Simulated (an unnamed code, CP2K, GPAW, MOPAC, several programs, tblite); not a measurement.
## Many methods on one cell: Ca2TeS (ordering on rocksalt)

Ca2TeS, ordered on the rocksalt lattice (P4/mmm) with 4 atoms a cell, relaxed with r2SCAN in the unnamed code, was computed with several methods. It is tetragonal, P4/mmm (No. 123); a = 4.297 Å, c = 6.077 Å in the conventional setting, 28.06 Å³ an atom. S has 6 Ca at 3.04 Å; Ca has 2 S at 3.04 Å and 4 Te at 3.04 Å; Te has 6 Ca at 3.04 Å; Ca has 2 Te at 3.04 Å and 4 S at 3.04 Å. The structure was generated, not taken from experiment, and needn't be the ground state; spin polarisation is off.

```yaml
crystal:
  lattice:
    - [4.29734, 0.00000, 0.00000]
    - [0.00000, 4.29734, 0.00000]
    - [0.00000, 0.00000, 6.07693]
  atoms:
    - { symbol: S, position: [0.00000, 0.00000, 0.00000] }
    - { symbol: Ca, position: [0.00000, 0.00000, 0.50000] }
    - { symbol: Te, position: [0.50000, 0.50000, 0.50000] }
    - { symbol: Ca, position: [0.50000, 0.50000, 0.00000] }
```

Gaps and times are for a single point on this cell; volume and bulk modulus come from each method's own relaxation or energy curve at fixed shape, which is too stiff where a cell has free coordinates or axes. Times are rough, from shared hosts (Arm Neoverse V2), and each method has its own mesh and cell size. A dagger marks a closed or tiny gap in a crystal that DFT finds insulating: a failure of the method or a wrong SCF state. A double dagger marks a value from a curve with shape and coordinates held. A star marks a curve whose lowest point is an end point. PM6 (MOPAC), PM7 (MOPAC), GFN1-xTB (tblite), GFN2-xTB (tblite) treat a cluster of cells at its zone centre, which samples few k points: where these miss a band edge, the gap comes out too large for that reason alone. Gaps from k meshes are read at a limited set of points (mesh, symmetry points, PBE's band edges), so each method's own least gap may be somewhat smaller. xTB and the PM methods were fitted mostly to molecules, and can miss a solid's gap by electronvolts. Minimal bases can be far off for gaps. d marks a direct gap, i an indirect one (no mark: not told apart), a dash a value that wasn't computed or didn't pass its checks.

| method | kind | gap (eV) | own volume (Å³/atom) | bulk modulus (GPa) | atoms computed | processor time |
| --- | --- | --- | --- | --- | --- | --- |
| PM7 (MOPAC) | semi-empirical | 7.76 | – | – | 32 | – |
| light PBE (260 eV and a coarse mesh) | light plane-wave | 1.74 d | – | – | 4 | 1.1 s |
| PM6 (MOPAC) | semi-empirical | 4.96 | – | – | 32 | – |
| GFN1-xTB (tblite) | tight binding | 0.00† | 25.19*‡ | 62*‡ | 32 | – |
| GFN2-xTB (tblite) | tight binding | 0.05† | – | – | 32 | – |
| PBE/SZV (CP2K) | small basis | 0.61 d | 33.26 | 28‡ | 4 | – |
| PBE | semilocal | 1.78 d | 28.27 | 44‡ | 4 | 5.5 s |
| PBE/DZVP (CP2K) | small basis | 1.78 d | 28.51 | 44‡ | 4 | – |
| r2SCAN | semilocal | 2.20 d | 28.06 | 48‡ | 4 | 13 s |
| PBE/single zeta (GPAW) | small basis | 2.30 d | – | – | 4 | – |

Against r2SCAN (2.20 eV) and with closed or daggered gaps left aside, the nearest gap at the points sampled is that of PBE/single zeta (GPAW) (+0.10 eV) and the farthest that of PM7 (MOPAC) (+5.56 eV). r2SCAN is only a yardstick of convenience: semilocal gaps usually lie below measured ones, which GLLB-SC and hybrids aim to mend.

Volumes against r2SCAN's: PBE/SZV (CP2K) +18.6 %, PBE +0.8 %, PBE/DZVP (CP2K) +1.6 %.

Runs without a result: GLLB-SC (GPAW) (single point).

No spin-orbit coupling is included; it can move band edges with weight on the heavy atoms by tenths of an eV.
